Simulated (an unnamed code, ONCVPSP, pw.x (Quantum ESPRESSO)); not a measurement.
**From atom to crystal: ONCV potential for P**

```json
{
  "Element": "P",
  "Generator": "ONCVPSP 4.0.1.1 (patched build)",
  "Type": "optimised norm-conserving Vanderbilt (ONCV)",
  "Functional": "PBE",
  "Relativity": "scalar-relativistic",
  "Frozen core": "[Ne]",
  "Valence charge": "5",
  "Reference configuration": "3s2 3p3",
  "Partial waves": "3s: rc 1.50 bohr, ncon 4, nbas 8, qcut 5.6 1/bohr, 1 projector; 3p: rc 1.85 bohr, ncon 3, nbas 6, qcut 4.6 1/bohr, 3 projectors, debl 2.5 Ha; d scattering state at 0.32 Ha: rc 1.95 bohr, ncon 3, nbas 6, qcut 5.5 1/bohr, 1 projector",
  "Local potential": "polynomial inside 1.20 bohr (lpopt 5, dvloc0 -1 Ha)",
  "Core correction": "none"
}
```

Crystal test: sc P in pw.x 7.5, no spin, 13³ k-points, Fermi–Dirac smearing 0.01 Ry, cutoffs 35/140 Ry. The lattice is a test structure that the element need not adopt, and mesh and smearing are coarse.

pw.x input:

```
&control
  calculation='scf', prefix='x', pseudo_dir='./', outdir='./tmp', tstress=.true., disk_io='none'
/
&system
  ibrav=0, nat=1, ntyp=1, ecutwfc=35, ecutrho=140, nbnd=9,
  occupations='smearing', smearing='fd', degauss=0.01
/
&electrons
  conv_thr=1e-09, mixing_beta=0.4, electron_maxstep=70
/
ATOMIC_SPECIES
P 1.0 P.UPF
CELL_PARAMETERS angstrom
  2.44526365 0.00000000 0.00000000
  0.00000000 2.44526365 0.00000000
  0.00000000 0.00000000 2.44526365
ATOMIC_POSITIONS crystal
P 0.0000 0.0000 0.0000
K_POINTS automatic
13 13 13 0 0 0
```

```bash
pw.x < P.scf.in > P.scf.out
```

**Question.** How does the run end?

**Answer.** It converges; the pressure is 0.47 GPa against 0.27 GPa from all-electron LAPW. The generator flags a localised state at positive energy (s at 36 eV). The log shows:

```
     number of electrons       =         5.00
     number of Kohn-Sham states=            9
     kinetic-energy cutoff     =      35.0000  Ry
     charge density cutoff     =     140.0000  Ry
     scf convergence threshold =      1.0E-09
     Exchange-correlation= PBE
     number of k points=    84  Fermi-Dirac smearing, width (Ry)=  0.0100
     iteration #  1     ecut=    35.00 Ry     beta= 0.40
     total energy              =     -13.18955995 Ry
     estimated scf accuracy    <       0.00505387 Ry
     iteration #  2     ecut=    35.00 Ry     beta= 0.40
     total energy              =     -13.18972074 Ry
     estimated scf accuracy    <       0.00182887 Ry
     iteration #  3     ecut=    35.00 Ry     beta= 0.40
     total energy              =     -13.18973250 Ry
     estimated scf accuracy    <       0.00000076 Ry
     iteration #  4     ecut=    35.00 Ry     beta= 0.40
     total energy              =     -13.18973293 Ry
     estimated scf accuracy    <       0.00000013 Ry
     iteration #  5     ecut=    35.00 Ry     beta= 0.40
     total energy              =     -13.18973295 Ry
     estimated scf accuracy    <          6.6E-09 Ry
     iteration #  6     ecut=    35.00 Ry     beta= 0.40
     total energy              =     -13.18973295 Ry
     estimated scf accuracy    <          1.9E-09 Ry
     iteration #  7     ecut=    35.00 Ry     beta= 0.40
     the Fermi energy is    11.0396 ev
!    total energy              =     -13.18973295 Ry
     estimated scf accuracy    <          4.4E-12 Ry
     smearing contrib. (-TS)   =      -0.00129548 Ry
     The total energy is F=E-TS. E is the sum of the following terms:
     one-electron contribution =       5.16026292 Ry
     hartree contribution      =       0.42363376 Ry
     xc contribution           =      -3.42191201 Ry
     ewald contribution        =     -15.35042214 Ry
     convergence has been achieved in   7 iterations
          total   stress  (Ry/bohr**3)                   (kbar)     P=        4.69
     Message from routine punch:
     Nothing written, as per user request (disk_io='none')
```

Run time: one of the runs behind this, made with ONCVPSP, took 2.3 s (wall time) on one thread of Arm Neoverse V2. The command was `oncvpsp.x < P.dat > P.out`. The host was shared with other jobs, which can slow a run.
